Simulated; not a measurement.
# MoC (100): surface energy and levels

Computed with an electronic-structure code (DFT PBE, scalar-relativistic, plane waves, PAW, unless a step's input says otherwise).

### 1 The system as given

The structure is hexagonal, space group P-6m2 (No. 187). The conventional cell has a = 2.916 Å, b = 2.916 Å, c = 2.824 Å, α = 90.00°, β = 90.00°, γ = 120.00°. Around Mo (site symmetry -6m2) lie 6 C at 2.20 Å. C (site symmetry -6m2) has 6 Mo at 2.20 Å as nearest neighbours.

Coordinates:

```
CELL_PARAMETERS angstrom
2.91644 0.00000 0.00000
-1.45822 2.52572 0.00000
0.00000 0.00000 2.82400
ATOMIC_POSITIONS crystal
Mo 0.00000 0.00000 0.00000
C 0.33333 0.66667 0.50000
```

It goes back to a database entry, which need not be the stable form.

This cell was relaxed beforehand with the same method: volume 10.40 Å³/atom, gap on the mesh none (metal).

### 2 The bulk in the cell of the plane

Input file input.yaml:

```yaml
crystal:
  lattice:
    - [2.8239962355, 0.0, 0.0]
    - [0.0, 2.9164449602, 0.0]
    - [0.0, -1.4582224801, 2.5257154243]
  atoms:
    - { symbol: Mo, position: [0.0, 0.0, 0.0] }
    - { symbol: C, position: [0.5, 0.6666666667, 0.3333333333] }
basis:
  ecutwfc: 420
kpoints:
  mp_grid: { grid: [12, 12, 14] }
hamiltonian:
  xc: pbe
scf:
  occupations: { method: gaussian, width: 0.1 }
output:
  forces: true
  stress: true
  eigenvalues: true
```

Launch:

```sh
> dft run input.yaml --threads 1 --pin off --max-ram 3072MiB --backend cpu --events-out ev --progress --plain --runs-dir out
```

Q: Estimate wall time and peak memory on 1 thread of an Arm CPU, shared host.

About 15 s, with a peak of 0.46 GiB.
